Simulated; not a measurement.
**MoSe2: the cell at several levels of theory**

One table from this session's results is given with a row withheld; the runs are named, their logs left out.

The runs shown are made with an electronic-structure code. PAW datasets, plane waves, zero pressure. Computed, not measured; no magnetism was allowed, and the structure may never have been made.

### The structure to begin with

The sheet's in-plane cell has a = 4.110 Å, b = 4.110 Å (γ = 120.0°), and its outermost atoms lie 3.34 Å apart along the normal. Mo has 6 Se at 2.90 Å; Se has 3 Mo at 2.90 Å.

As a file:

```xyz
3
Lattice="4.1098 0.0000 0.0000 -2.0549 3.5592 0.0000 0.0000 0.0000 18.0000" Properties=species:S:1:pos:R:3 pbc="T T F"
Mo    0.0000    0.0000    9.0000
Se    0.0000    2.3728   10.6700
Se    2.0549    1.1864    7.3300
```
The sheet repeats along a and b alone.

Set-up of the first run:

input.yaml reads:

```yaml
crystal:
  lattice:
    - [4.10982506, 0.0, 0.0]
    - [-2.05491253, 3.5592129071, 0.0]
    - [0.0, 0.0, 18.0]
  atoms:
    - { symbol: Mo, position: [0.0, 0.0, 0.5] }
    - { symbol: Se, position: [0.3333333333, 0.6666666667, 0.5927765673] }
    - { symbol: Se, position: [0.6666666667, 0.3333333333, 0.4072234327] }
  periodic: [true, true, false]
kpoints:
  mp_grid: { grid: [6, 6, 1] }
hamiltonian:
  xc: pbe
scf:
  occupations: { method: fermi_dirac, width: 0.02 }
relax:
  f_tol: 0.005
  cell: {}
```

Among the steps run: PBE: cell and atoms; Relaxation with r2SCAN; PBEsol: cell and atoms; Relaxing with LDA; Relaxation with HSE06.

One table of the session follows, with a row left open; its other results are not shown here.

It belongs to the step «The cells side by side». 

```
 level  a (Å)  area (Å²/atom)
   PBE  3.282           3.109
r2SCAN  3.307           3.157
PBEsol  3.217           2.988
   LDA      ?               ?
 HSE06  3.245           3.039
```

Q: Estimate the row for LDA from the others.

**Answer.** a (Å): 3.192; area (Å²/atom): 2.941. In the column «a (Å)» it is the lowest.

In words: The first relaxation changed the area by -36.2 % from the start. The area runs from LDA (least) to r2SCAN (most), a spread of 7.4 %, or 3.6 % in length if all axes shared it alike. LDA's area lies 5.4 % below PBE's. The meshes differ: PBE 6×6×1, r2SCAN 12×12×1, PBEsol 12×12×1, LDA 12×12×1, HSE06 6×6×1.

To keep in mind: Warnings in the runs' records: band table not solved further, slab cell height set, filled band counts differ across k points.

Wall-clock times with 3 atoms in the input: r2SCAN relaxation, 6.3 s; PBE relaxation, 11 s; PBEsol relaxation, 11 s; LDA relaxation, 13 s; HSE06 relaxation, 2.8 min. They ran on one NVIDIA H100 GPU, with 2 threads of AMD EPYC 7R13 (Zen 3). This isn't a like-for-like benchmark. The hosts were shared, so the times are rough. The program was a development build.
